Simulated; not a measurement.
## BiTe₅: competing structures

The calculation used DFT PBE, scalar-relativistic, plane waves, PAW. All cells share a 420 eV cutoff and Γ-centred k meshes spaced at most about 0.3 Å⁻¹ (about 0.25 or finer for metals, 2π included). No spin polarisation.

Energies over the elements count from the elements' standard structures at the same level, with no fitted energy shifts.

These are static total energies at zero pressure. The comparison covers the computed candidates alone. No dispersion correction is applied, so the spacing and binding between layers, chains or molecules are poorly described (P4/mmm at 52.1 Å³/atom), and this can change margins and order among such cells. These runs have no spin–orbit coupling, which can matter for Bi and Te. In P-62m, P4/mmm at 29.4 Å³/atom, P4/mmm at 52.1 Å³/atom, P6/mmm, F-43m an odd number of electrons in the primitive cell allows no gap without spin; a larger cell or a magnetic state could open one. The reference form of Te is held partly by dispersion forces, which this level lacks.

Invented guesses were relaxed alike, and ends that match in structure were merged. ΔE counts from the first row. Coordination counts Te atoms around Bi (those within 1.25 times the shortest such distance or 1.15 times the sum of covalent radii; a plus sign parts nearer from farther groups; the shortest distance is added where it is long for a bond). The ends were matched against large subsets of the Crystallography Open Database and the Materials Project, so a missing match doesn't prove that a structure is unreported.

```
#         reached from     type and space group  atoms  Å³/atom        coordination  ΔE (meV/atom)  gap on mesh (eV)  in databases
1   Mg5Sn type (P-62m)          P-62m (No. 189)      6     31.8              Bi 6+6              0              0.00      no match
2  Hf5Pb type (P4/mmm)         P4/mmm (No. 123)      6     29.4              Bi 8+2            100              0.00      no match
3          random cell         P4/mmm (No. 123)      6     52.1                Bi 2            306              0.00      no match
4  GdNi5 type (P6/mmm)  CaCu5, P6/mmm (No. 191)      6     32.1  Bi 6+12 from 3.6 Å            331              0.00      no match
5   ZrCu5 type (F-43m)          F-43m (No. 216)      6     30.4    Bi 16 from 3.7 Å            367              0.00      no match
```

The lowest: Space group P-62m (No. 189), hexagonal, a = 7.027 Å, c = 4.468 Å. Bi is surrounded by 6 Te at 3.25 Å and 6 Te at 4.06 Å; Te on a site of symmetry m2m has 4 Te at 3.23 Å and 2 Bi at 3.25 Å; Te on a site of symmetry -6 has 6 Te at 3.23 Å. Its energy over the elements is +0.13 eV/atom. A positive value: parting into the elements would lower its energy. An observed structure of this formula, if there is one, may be missing.

```cif
data_structure
_symmetry_space_group_name_H-M 'P-62m'
_symmetry_Int_Tables_number 189
_cell_length_a 7.0269
_cell_length_b 7.0269
_cell_length_c 4.4684
_cell_angle_alpha 90.000
_cell_angle_beta 90.000
_cell_angle_gamma 120.000
_cell_volume 191.08
loop_
_atom_site_label
_atom_site_type_symbol
_atom_site_symmetry_multiplicity
_atom_site_Wyckoff_symbol
_atom_site_fract_x
_atom_site_fract_y
_atom_site_fract_z
_atom_site_occupancy
Bi1 Bi 1 b 0.00000 0.00000 0.50000 1
Te1 Te 3 f 0.00000 0.33519 0.00000 1
Te2 Te 2 d 0.66667 0.33333 0.50000 1
```

The second: Space group P4/mmm (No. 123), tetragonal, a = 3.902 Å, c = 11.600 Å. Bi has 8 Te at 3.34 Å, 4 Bi at 3.90 Å and 2 Te at 3.99 Å; Te on a site of symmetry 4mm is surrounded by 9 Te at 3.30–3.62 Å, 4 Te at 3.90 Å and 1 Bi at 3.99 Å; Te on a second site of symmetry 4mm is surrounded by 4 Bi at 3.34 Å, 4 Te at 3.47 Å and 6 Te at 3.76–3.92 Å; Te on a site of symmetry 4/mmm has 8 Te at 3.30 Å and 6 Te at 3.90–3.92 Å. Counting Te atoms around Bi, the first has Bi 6+6 and the second has Bi 8+2. Cells relaxed within their symmetry can be saddle points.

Space group P4/mmm (No. 123). a = 3.902 Å, b = 3.902 Å, c = 11.600 Å, α = 90.00°, β = 90.00°, γ = 90.00°
```json
{"atom": "Bi", "site": "1c", "symmetry": "4/mmm", "x": "0.5000", "y": "0.5000", "z": "0.0000"}
{"atom": "Te", "site": "2h", "symmetry": "4mm", "x": "0.5000", "y": "0.5000", "z": "0.3439"}
{"atom": "Te", "site": "2g", "symmetry": "4mm", "x": "0.0000", "y": "0.0000", "z": "0.1620"}
{"atom": "Te", "site": "1b", "symmetry": "4/mmm", "x": "0.0000", "y": "0.0000", "z": "0.5000"}
```

Some candidate types were left out of the draw beforehand, so a known form may be missing.
